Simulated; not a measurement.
Runs of the program on SiTe. It takes space group Pm-3m (No. 221, cubic). The conventional cell has a = 3.768 Å, b = 3.768 Å, c = 3.768 Å, α = 90.00°, β = 90.00°, γ = 90.00°. Around Si (site symmetry m-3m) lie 8 Te at 3.26 Å. Around Te (site symmetry m-3m) lie 8 Si at 3.26 Å. The cell was built by a generator and needn't be a form met in nature.

```csv
task,level,potentials or basis,k mesh,cutoff (eV),smearing,basis error allowed,mesh quality,gap on the mesh (eV),pressure (GPa)
elastic constants,PBE,"all-electron LAPW, scalar-relativistic",5 × 5 × 5,116,fermi-dirac 0.05 eV,0.002 eV/atom,coarse,none,(a)
phonons,PBEsol,all-electron PAW datasets made for the crystal,7 × 7 × 7,160,fermi-dirac 0.05 eV,-,not flagged,none,-
phonons,PBE,"all-electron LAPW, scalar-relativistic",7 × 7 × 7,116,fermi-dirac 0.05 eV,0.002 eV/atom,not flagged,none,-
single point,PBE,"all-electron LAPW, scalar-relativistic",4 × 4 × 4,107,fermi-dirac 0.04 eV,0.002 eV/atom,coarse,none,-6.0
```

Alike in all rows: no spin polarisation; cell as given.

Problem. Estimate the missing entries.

Solution. (a) -5.8.

Caveats: some runs use coarse meshes; a metal's response needs a denser mesh (some runs); the k mesh is thin for a metal, which can move the energy by tens of meV per atom (some runs); some modes are imaginary (some runs); the cell is more than 3 GPa from zero pressure, which shifts response properties (some runs); elastic constants of metals need much finer meshes, so these are rough (some runs).

A k mesh can miss the band edges, and the runs leave out spin-orbit coupling on Te.

A gap of «none» marks a metal or a gap under the smearing width.

The runs don't all hold the same shells in valence.

Wall time of the runs: PBE single point (2 atoms), 1.7 s; PBEsol phonon run, 6.2 s; PBE elastic-constant run (2 atoms), 13 s; PBE phonon run, 13 s. They ran on one thread of Arm Neoverse V2. Launch command: `dft run input.yaml --threads 1 --pin off --max-ram 3072MiB --backend cpu --events-out ev --progress --plain --runs-dir out`. The times give a sense of scale, and aren't a controlled comparison. The hosts were shared with other jobs. The program was a development build.
